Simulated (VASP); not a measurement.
# K2Se in VASP: one cell, several levels of theory

Aim: gap, levels, forces and stress of K2Se built on the antifluorite prototype at fixed geometry. Runs: PBE, r2SCAN.

Code: VASP 6.6.1. PAW datasets, plane waves. No spin polarisation and no zero-point or thermal motion.

## Step 1: Starting point

The cell comes from an earlier relaxation with r2SCAN in another program.

It is cubic, Fm-3m (No. 225); conventional cell a = 7.681 Å, 37.76 Å³ an atom. Around Se lie 8 K at 3.33 Å; around K lie 4 Se at 3.33 Å.

Coordinates:

```cif
data_structure
_symmetry_space_group_name_H-M 'Fm-3m'
_symmetry_Int_Tables_number 225
_cell_length_a 7.6810
_cell_length_b 7.6810
_cell_length_c 7.6810
_cell_angle_alpha 90.000
_cell_angle_beta 90.000
_cell_angle_gamma 90.000
_cell_volume 453.16
loop_
_atom_site_label
_atom_site_type_symbol
_atom_site_symmetry_multiplicity
_atom_site_Wyckoff_symbol
_atom_site_fract_x
_atom_site_fract_y
_atom_site_fract_z
_atom_site_occupancy
Se1 Se 4 a 0.00000 0.00000 0.00000 1
K1 K 8 c 0.25000 0.75000 0.75000 1
```

## Step 2: Single point with PBE

INCAR

```
ENCUT = 520.000000
SIGMA = 0.020000
EDIFF = 1.00e-07
GGA = PE
PREC = Accurate
IBRION = -1
ISIF = 2
ISMEAR = -1
NBANDS = 19
NELM = 120
NSW = 0
LASPH = .TRUE.
LCHARG = .TRUE.
LELF = .TRUE.
LWAVE = .FALSE.
LREAL = .FALSE.
```

KPOINTS

```
KPOINTS created by Atomic Simulation Environment
0
Gamma
6 6 6
0 0 0
```

KPOINTS_OPT

```
special points
7
Reciprocal
0.0000000000 0.0000000000 0.0000000000 1
0.5000000000 0.0000000000 0.5000000000 1
0.6250000000 0.2500000000 0.6250000000 1
0.3750000000 0.3750000000 0.7500000000 1
0.5000000000 0.5000000000 0.5000000000 1
0.5000000000 0.2500000000 0.7500000000 1
0.0000000000 0.5000000000 0.5000000000 1
```

POSCAR

```
Se K
 1.0000000000000000
     0.0000000000000000    3.8404985351701622    3.8404985351701622
     3.8404985351701622    0.0000000000000000    3.8404985351701622
     3.8404985351701622    3.8404985351701622    0.0000000000000000
 Se  K
   1   2
Cartesian
 -0.0000000000000000  0.0000000000000000 -0.0000000000000000
  1.9202492675850811  1.9202492675850811  1.9202492675850811
  5.7607478027552439  5.7607478027552439  5.7607478027552439
```

The run uses the recommended PBE PAW datasets (24 valence electrons a neutral cell).

Command:

```
mpirun -np 1 vasp_std
```

## Step 3: r2SCAN at this geometry

INCAR

```
ENCUT = 520.000000
SIGMA = 0.010000
EDIFF = 1.00e-07
ALGO = Normal
METAGGA = R2SCAN
PREC = Accurate
IBRION = -1
ISIF = 2
ISMEAR = 0
NBANDS = 19
NELM = 120
NSW = 0
LASPH = .TRUE.
LCHARG = .FALSE.
LWAVE = .FALSE.
LREAL = .FALSE.
```

KPOINTS is that of step 2.

KPOINTS_OPT is that of step 2.

POSCAR is that of step 2.

**Question.** What will these runs give? Wanted: for each run, gap; pressure.

As calculated:

| level | gap (eV) | pressure (GPa) |
| --- | --- | --- |
| PBE | 2.15 | 0.47 |
| r2SCAN | 2.55 | 0.02 |

The gap spans 2.15 eV (PBE) to 2.55 eV (r2SCAN).

Wall-clock times with 3 atoms in the input: PBE single point, 42 s; r2SCAN single point, 2.4 min. They ran on one MPI rank of Intel Xeon Platinum 8488C. This isn't a like-for-like benchmark. The hosts were shared with other jobs, which can slow a run.
